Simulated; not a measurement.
**What DFT gives for LuB₂Ru₃**

```
Lu B Ru
1.0
     5.08273    0.00000    0.00000
    -2.54137    4.40178    0.00000
     0.00000    0.00000    3.11073
Lu B Ru
1 2 3
Direct
  0.00000 0.00000 0.00000
  0.33330 0.66670 0.00000
  0.66660 0.33330 0.00000
  0.50000 0.00000 0.50000
  0.50000 0.50000 0.50000
  0.00000 0.50000 0.50000
```

Single point with PBE, with U_eff = 1.39 eV on Ru d (all-electron-ortho-atomic projectors), spin-orbit coupling. Cutoff 420 eV, PAW datasets, 5×5×8 Γ-centred k mesh, gaussian filling (width 0.0161 eV).

No atom carries over 0.3 μB, and the net moment is 0.58 μB a cell; the state need not be the lowest.

Question: Which element gives electrons and which takes them?

Answer: Bader charges in e: Lu +1.59, B -0.25, Ru -0.36. In the mean Lu gives up most and Ru takes most.

Question: Are the atoms at rest?

Answer: Nearly at rest: the largest force is 0.002 eV/Å.

Question: What happens at the Fermi level?

Answer: It is a metal, with about 3.9 states/eV a cell as the mean within 0.25 eV of the Fermi level, mostly Ru d (81 %).

Question: Is the cell too large or too small?

Answer: The pressure is 36.3 GPa (compression positive), so with the atoms held at these fractions the cell would first expand. The principal stresses 17.4, 45.7, 45.7 GPa differ, so its shape would change too.

Origin: a known structure type with other elements, at an estimated volume, so it need not be a known compound. Caveats: atoms or cell far from equilibrium; the SCF threshold is loose for a stress.

The run behind this (6 atoms in its input) took 5 min on 2 threads (processor not recorded). The program was a development build.
